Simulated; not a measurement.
The calculation used an electronic-structure code, DFT PBE, scalar-relativistic, plane waves, PAW. All cells share a 420 eV cutoff and Γ-centred k meshes spaced at most about 0.3 Å⁻¹ (about 0.25 or finer for metals, 2π included). No spin polarisation.

Formation energies are uncorrected and refer to the elements' standard structures at the same level.

These are static total energies at zero pressure. These runs have no spin–orbit coupling, which can matter for Pt.

The competitors are the elements and 21 reference phases of this chemical system (from databases or known types, among them Al21Pt8, Al2Ni3, Al2NiPt, Al2Pt, Al3Ni, Al3Ni2, Al3Ni2Pt, Al3Ni5), relaxed at the same level; other known phases may be missing.

Question: Find a crystal containing Al, Ni and Pt that lies within 0.1 eV/atom of the hull of database phases or under it, and is metallic.

Answer: Al5Ni3Pt2, space group P4/mmm (No. 123), at -0.752 eV/atom against the elements, with no gap on its mesh. Al on a site of symmetry 4mm has 4 Ni at 2.52 Å, 4 Pt at 2.68 Å, 5 Al at 2.84–2.94 Å and 1 Al at 3.38 Å; Al on a site of symmetry 4/mmm is surrounded by 8 Pt at 2.68 Å, 4 Al at 2.94 Å and 2 Al at 3.38 Å; Ni on a site of symmetry 4mm has 8 Al at 2.51–2.52 Å, 5 Ni at 2.84–2.94 Å and 1 Pt at 3.11 Å; around Pt lie 8 Al at 2.68 Å, 4 Pt at 2.94 Å, 1 Ni at 3.11 Å and 1 Pt at 3.38 Å; 2 more sites not described.

```xyz
10
Lattice="2.9359 0.0000 0.0000 0.0000 2.9359 0.0000 0.0000 0.0000 15.2886" Properties=species:S:1:pos:R:3 pbc="T T T"
Al    0.0000    0.0000   11.9087
Al    0.0000    0.0000    0.0000
Al    0.0000    0.0000    3.3799
Al    0.0000    0.0000    6.2187
Al    0.0000    0.0000    9.0700
Ni    1.4680    1.4680    4.8011
Ni    1.4680    1.4680    7.6443
Ni    1.4680    1.4680   10.4875
Pt    1.4680    1.4680   13.5972
Pt    1.4680    1.4680    1.6914
```

The lowest competing mixture:

| phase | space group | source | share of atoms | ΔE_f (eV/atom) |
| --- | --- | --- | --- | --- |
| AlNi | P4/mmm (No. 123) | Materials Project | 0.6000 | -0.653 |
| AlPt | P2_13 (No. 198) | Materials Project | 0.4000 | -1.033 |

The candidate lies 53 meV/atom above it. The candidate matches no cell in the subsets of the Crystallography Open Database and the Materials Project at hand. It is metastable at best. Whether it is a true minimum wasn't tested by phonons. Other answers may fit too; this one was computed.
